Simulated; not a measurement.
Theory: DFT PBE, scalar-relativistic, plane waves, PAW. Cutoff 420 eV, Γ-centred meshes of about 0.25 Å⁻¹ or finer for metals and 0.3 Å⁻¹ for insulators (2π included), Gaussian smearing. Collinear spin where magnetic atoms keep a moment.

Relaxed structures of RhBr2F, with energies over the first row. Coordination counts Br or F atoms around Rh (for each partner element, those within 1.25 times its shortest distance or 1.15 times the sum of covalent radii, where it is the nearest in units of that sum or under 1.3).

| # | form | sites | V (Å³/atom) | coordination | ΔE (meV/atom) | moments |
| --- | --- | --- | --- | --- | --- | --- |
| 1 | Cmmm | Rh 2a; Br 4j; F 2b | 26.7 | Rh 6 | 0 | no moments |
| 2 | C2/m | Rh 2b; Br 4i; F 2d | 31.3 | Rh 4 | 383 | ferromagnetic moments up to 1.0 μB |

A further structure, relaxed alike (no moments):

```cif
data_structure
_symmetry_space_group_name_H-M 'R-3m:H'
_symmetry_Int_Tables_number 166
_cell_length_a 3.7061
_cell_length_b 3.7061
_cell_length_c 18.3134
_cell_angle_alpha 90.000
_cell_angle_beta 90.000
_cell_angle_gamma 120.000
_cell_volume 217.84
loop_
_atom_site_label
_atom_site_type_symbol
_atom_site_symmetry_multiplicity
_atom_site_Wyckoff_symbol
_atom_site_fract_x
_atom_site_fract_y
_atom_site_fract_z
_atom_site_occupancy
Rh1 Rh 3 a 0.00000 0.00000 0.00000 1
Br1 Br 6 c 0.00000 0.00000 0.73976 1
F1 F 3 b 0.66667 0.33333 0.83333 1
```

**Question.** Where does it fall in the ranking, and at what energy?

**Answer.** It falls between rows 1 and 2, 203 meV/atom above row 1, with space group R-3m (No. 166) and 18.2 Å³/atom. Counting Br or F atoms around Rh, this cell and row 1 both have Rh 6. Around Rh lie 6 Br at 2.52 Å; Br has 3 Rh at 2.52 Å and 3 F at 2.74 Å; F has 6 Br at 2.74 Å (long contacts).

Weakly bound directions are ill-defined at this level, which has no dispersion term (Cmmm, C2/m), and this can change margins and order among such cells. The magnetic state reached may not be the lowest. Trial moments fell under 0.15 μB along the way in R-3m; another start might hold them. Row 1 has imaginary phonons (to 149i cm⁻¹), so it is a saddle point at this level. Other cells relaxed within their symmetry can be saddle points. Some structure types and database cells were kept out of the candidates from the start, so a known form may be missing.

Wall times, where recorded: PBE cell relaxation (4 runs, 4 atoms), 27 s to 5.1 min each on one thread; PBE phonon run, 23 min on 3 threads. They ran on Arm Neoverse V1. Launch command of the longest: `dft run input.yaml --threads 3 --pin off --max-ram 7680MiB --backend cpu --events-out ev --progress --plain --runs-dir out`. Each time covers all that its run computed. The hosts were shared, so the times are rough. The program was a development build.
